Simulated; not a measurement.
Level of theory: DFT PBE, scalar-relativistic, plane waves, PAW. All cells share a 420 eV cutoff and Γ-centred k meshes spaced at most about 0.3 Å⁻¹ (about 0.25 or finer for metals, 2π included). Collinear spin in cells that started with moments and kept them past the coarse steps, no spin elsewhere.

All energies are static (0 K, no zero-point motion). All come from trial cells, and lower structures may exist.

Question: These unrelaxed guesses for Eu₂Sb are each relaxed within their symmetry. Order them by the energy at which they end, lowest first.
A.

```cif
data_structure
_symmetry_space_group_name_H-M 'Fm-3m'
_symmetry_Int_Tables_number 225
_cell_length_a 6.8845
_cell_length_b 6.8845
_cell_length_c 6.8845
_cell_angle_alpha 90.000
_cell_angle_beta 90.000
_cell_angle_gamma 90.000
_cell_volume 326.30
loop_
_atom_site_label
_atom_site_type_symbol
_atom_site_symmetry_multiplicity
_atom_site_Wyckoff_symbol
_atom_site_fract_x
_atom_site_fract_y
_atom_site_fract_z
_atom_site_occupancy
Eu1 Eu 8 c 0.25000 0.75000 0.75000 1
Sb1 Sb 4 a 0.00000 0.00000 0.00000 1
```

B.

```cif
data_structure
_symmetry_space_group_name_H-M 'P6/mmm'
_symmetry_Int_Tables_number 191
_cell_length_a 4.3106
_cell_length_b 4.3106
_cell_length_c 4.9590
_cell_angle_alpha 90.000
_cell_angle_beta 90.000
_cell_angle_gamma 120.000
_cell_volume 79.80
loop_
_atom_site_label
_atom_site_type_symbol
_atom_site_symmetry_multiplicity
_atom_site_Wyckoff_symbol
_atom_site_fract_x
_atom_site_fract_y
_atom_site_fract_z
_atom_site_occupancy
Eu1 Eu 2 d 0.33333 0.66667 0.50000 1
Sb1 Sb 1 a 0.00000 0.00000 0.00000 1
```

Answer: A (ends in Fm-3m, anti-fluorite type, 0 meV/atom), B (ends in P6/mmm, 0.40 eV/atom).

Spin–orbit coupling, which can matter for Sb, is left out. The 4f shell of Eu is treated without a Hubbard U, which places its levels poorly. Another magnetic order may lie lower. Cells relaxed within their symmetry can be saddle points. Some structure types and database cells were kept out of the candidates from the start, so a known form may be missing.

Run times: of two of the runs behind this (PBE cell relaxation; inputs of 3 atoms), the shorter took 97 s of wall time and the longer 4.6 min, on one thread of Arm Neoverse V1. Launch command: `dft run input.yaml --threads 1 --pin off --max-ram 2560MiB --backend cpu --events-out ev --progress --plain --runs-dir out`. The hosts were shared, and the program was a development build.
